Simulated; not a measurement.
# NiTe2: a single-point run

The task is a single-point run on NiTe2. The structure is shown as the input types it. The cell is built on a prototype (fluorite) and needn't be the phase found in nature.

Program: an electronic-structure code. Level of theory: density functional or hybrid calculation with the settings of its input, plane waves (as first typed). These are calculated values, not measurements.

1 further run of the same task is left out (it didn't finish).

## Step 1: The starting structure

The structure is cubic, space group Fm-3m (No. 225). The conventional cell has a = 6.545 Å, b = 6.545 Å, c = 6.545 Å, α = 90.00°, β = 90.00°, γ = 90.00°. Around Ni (site symmetry m-3m) lie 8 Te at 2.83 Å. Te (site symmetry -43m) has 4 Ni at 2.83 Å as nearest neighbours.

Structure file:

```
Ni Te
1.0
     0.00000    3.27272    3.27272
     3.27272    0.00000    3.27272
     3.27272    3.27272    0.00000
Ni Te
1 2
Direct
  0.00000 0.00000 0.00000
  0.25000 0.25000 0.25000
  0.75000 0.75000 0.75000
```

## Step 2: Running it

File input.yaml:

```yaml
crystal:
  lattice:
    - [0.0, 3.2727162563, 3.2727162563]
    - [3.2727162563, 0.0, 3.2727162563]
    - [3.2727162563, 3.2727162563, 0.0]
  atoms:
    - { symbol: Ni, position: [0.0, 0.0, 0.0] }
    - { symbol: Te, position: [0.25, 0.25, 0.25] }
    - { symbol: Te, position: [0.75, 0.75, 0.75] }
kpoints:
  mp_grid: { grid: [2, 4, 6] }
hamiltonian:
  xc: pbe
scf:
  occupations: { method: fermi_dirac, width: 0.02 }
  n_extra_bands: 4
output:
  forces: true
  stress: true
  eigenvalues: true
```

On the command line:

```sh
$ dft run input.yaml --threads 4 --pin off --max-ram 3686MiB --backend cpu --events-out ev --progress --plain --runs-dir out
```

Q: Will this input give a usable result? If not, why, and what should change?

The program finished normally, with warnings (symmetry narrowed by mesh). Its log warns: «crystal.symmetry: narrowed to the stabiliser of the k-point mesh — unitary ops 48 → 4; excluded 44 operations that carry a point of the 2×4×6 mesh (shift [0, 0 ...»

Look at the input: kpoints.mp_grid.grid is [2, 4, 6]. The mesh doesn't respect the lattice's symmetry: fewer operations survive, and spurious anisotropy appears.

Run again and compare: set kpoints.mp_grid.grid to [6, 6, 6].

Of two timed runs behind this (inputs of 3 atoms), the shorter took 1.4 s of wall time and the longer 2 s, on 4 threads of Arm Neoverse N1. Among them: PBE single point, 1.4 s. The hosts were shared, and the program was a development build.
